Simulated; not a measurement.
## Is this Sn₃GeO₈ structure stable?

The structure comes from a generated guess, relaxed at this level; another structure or a mixture of phases may lie lower.

Theory: DFT PBE, scalar-relativistic, plane waves, PAW. The final run on the 12-atom cell used 420 eV, a Γ-centred 6×6×6 mesh, 0.02 eV smearing and no spin polarisation.

```yaml
crystal:
  lattice:
    - [3.54819, 2.04855, 2.98799]
    - [-3.54819, 2.04855, 2.98799]
    - [0.00000, -4.09710, 2.98799]
  atoms:
    - { symbol: Sn, position: [0.50000, 0.00000, 0.00000] }
    - { symbol: Sn, position: [0.00000, 0.50000, 0.00000] }
    - { symbol: Sn, position: [0.00000, 0.00000, 0.50000] }
    - { symbol: Ge, position: [0.50000, 0.50000, 0.50000] }
    - { symbol: O, position: [0.81769, 0.35057, 0.66173] }
    - { symbol: O, position: [0.14838, 0.14838, 0.14838] }
    - { symbol: O, position: [0.66173, 0.81769, 0.35057] }
    - { symbol: O, position: [0.35057, 0.66173, 0.81769] }
    - { symbol: O, position: [0.18231, 0.64943, 0.33827] }
    - { symbol: O, position: [0.85162, 0.85162, 0.85162] }
    - { symbol: O, position: [0.33827, 0.18231, 0.64943] }
    - { symbol: O, position: [0.64943, 0.33827, 0.18231] }
```

The zero of energy is the elements' standard structures at the same level (O₂ as a molecule); no fitted shifts are applied. The references include grey tin.

**Question.** These tests were run: energy against the elements; random kick, then relaxation without symmetry; phonons at Γ. What do they show?

**Answer.**

| test | result |
| --- | --- |
| energy against the elements | −1.469 eV/atom |
| random kick, then relaxation without symmetry | returns |
| phonons at Γ | lowest optical mode 88 cm⁻¹ |

It fails none of these tests. Other phases of the system weren't compared here, so this isn't yet thermodynamic stability. Phonons away from Γ weren't computed.

The kick test ran on a coarse mesh. The run for the phonons used a 6×6×6 k mesh.

Wall-clock times, where recorded: PBE single point (12 atoms), 9.4 s on one thread of Arm Neoverse V2; PBE cell relaxation (2 runs, 12 atoms), 54 to 95 s each on one thread of Arm Neoverse V2; PBE phonon run, 60 min on one thread of Intel Xeon at 2.7 GHz. Launch command: `dft run input.yaml --threads 1 --pin off --max-ram 2560MiB --backend cpu --events-out ev --progress --plain --runs-dir out`. The times give a sense of scale, and aren't a controlled comparison. The hosts were shared, so the times are rough. The program was a development build.
